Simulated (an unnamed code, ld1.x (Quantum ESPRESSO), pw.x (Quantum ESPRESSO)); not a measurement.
# What a changed setting does to a pw.x run (fcc C)

Potential: ultrasoft, ld1.x (Quantum ESPRESSO) 7.5, PBE; core [He], reference 2s2 2p0; waves: 2s (bound): rcut 0.90, rcutus 1.00 bohr; 2s channel at 2.15 Ry: rcut 0.90, rcutus 1.00 bohr; 2p (bound, empty): rcut 1.35, rcutus 1.90 bohr; 2p channel at -1.75 Ry: rcut 1.35, rcutus 1.90 bohr; 3d channel at 0.15 Ry: rcut 1.60, rcutus 1.90 bohr; 3d channel at 1.05 Ry: rcut 1.60, rcutus 1.90 bohr; local part: all-electron potential smoothed inside 1.75 bohr (lloc = -1); core correction: none; augmentation: built from norm-conserving waves at rcut, not smoothed further.

The reference run (k-mesh 18³, cutoffs 50/600 Ry, Fermi–Dirac 0.01 Ry, mixing_beta 0.4, conv_thr 1e-9, no spin) gives -4.62 GPa at 7.456 Å³/atom, where all-electron LAPW gives -2.58 GPa. This run, with its own iteration cap, changes input_dft to pbee, a wrong or extreme entry chosen on purpose.

```
&control
  calculation='scf', prefix='x', pseudo_dir='./', outdir='./tmp', tstress=.true., disk_io='none'
/
&system
  ibrav=0, nat=1, ntyp=1, ecutwfc=50, ecutrho=600, nbnd=9,
  occupations='smearing', smearing='fd', degauss=0.01, input_dft='pbee'
/
&electrons
  conv_thr=1e-09, mixing_beta=0.4, electron_maxstep=70
/
ATOMIC_SPECIES
C 1.0 C.UPF
CELL_PARAMETERS angstrom
  0.00000000 1.55057211 1.55057211
  1.55057211 0.00000000 1.55057211
  1.55057211 1.55057211 0.00000000
ATOMIC_POSITIONS crystal
C 0.0000 0.0000 0.0000
K_POINTS automatic
18 18 18 0 0 0
```

```bash
pw.x < C.scf.in > C.scf.out
```

Task: How does the run end?

Result: It converges in 8 iterations; the free energy moves by +42.64 eV/atom and the pressure by +194.15 GPa. The name is a misspelling that pw.x reads only in part, so most of exchange and correlation is missing and the result is not meaningful.

```
Exchange-correlation= PBEE
     Message from routine setup:
     using ibrav=0 with symmetry is DISCOURAGED, use correct ibrav instead
     lattice parameter (alat)  =       4.1439  a.u.
     unit-cell volume          =      50.3156 (a.u.)^3
     number of electrons       =         4.00
     number of Kohn-Sham states=            9
     kinetic-energy cutoff     =      50.0000  Ry
     charge density cutoff     =     600.0000  Ry
     scf convergence threshold =      1.0E-09
     Exchange-correlation= PBEE
     number of k points=   195  Fermi-Dirac smearing, width (Ry)=  0.0100
     iteration #  1     ecut=    50.00 Ry     beta= 0.40
     total energy              =      -7.99780929 Ry
     estimated scf accuracy    <       0.34439410 Ry
     iteration #  2     ecut=    50.00 Ry     beta= 0.40
     total energy              =      -7.96171138 Ry
     estimated scf accuracy    <       0.06872574 Ry
     iteration #  3     ecut=    50.00 Ry     beta= 0.40
     total energy              =      -7.97528985 Ry
     estimated scf accuracy    <       0.00025635 Ry
     [... 2 iterations left out ...]
     iteration #  6     ecut=    50.00 Ry     beta= 0.40
     total energy              =      -7.97531830 Ry
     estimated scf accuracy    <       0.00000028 Ry
     iteration #  7     ecut=    50.00 Ry     beta= 0.40
     total energy              =      -7.97531838 Ry
     estimated scf accuracy    <       0.00000002 Ry
     iteration #  8     ecut=    50.00 Ry     beta= 0.40
     the Fermi energy is    23.8159 ev
!    total energy              =      -7.97531839 Ry
     estimated scf accuracy    <          5.5E-11 Ry
     smearing contrib. (-TS)   =      -0.00168496 Ry
     The total energy is F=E-TS. E is the sum of the following terms:
     one-electron contribution =       4.25270958 Ry
     hartree contribution      =       0.30140516 Ry
     xc contribution           =      -0.01002257 Ry
     ewald contribution        =     -12.51772560 Ry
     convergence has been achieved in   8 iterations
          total   stress  (Ry/bohr**3)                   (kbar)     P=     1895.23
     Message from routine punch:
     Nothing written, as per user request (disk_io='none')
```

The run took about 5.4 s on one core of a shared host (Neoverse-V2, 96 threads, 742 GiB, load 66).
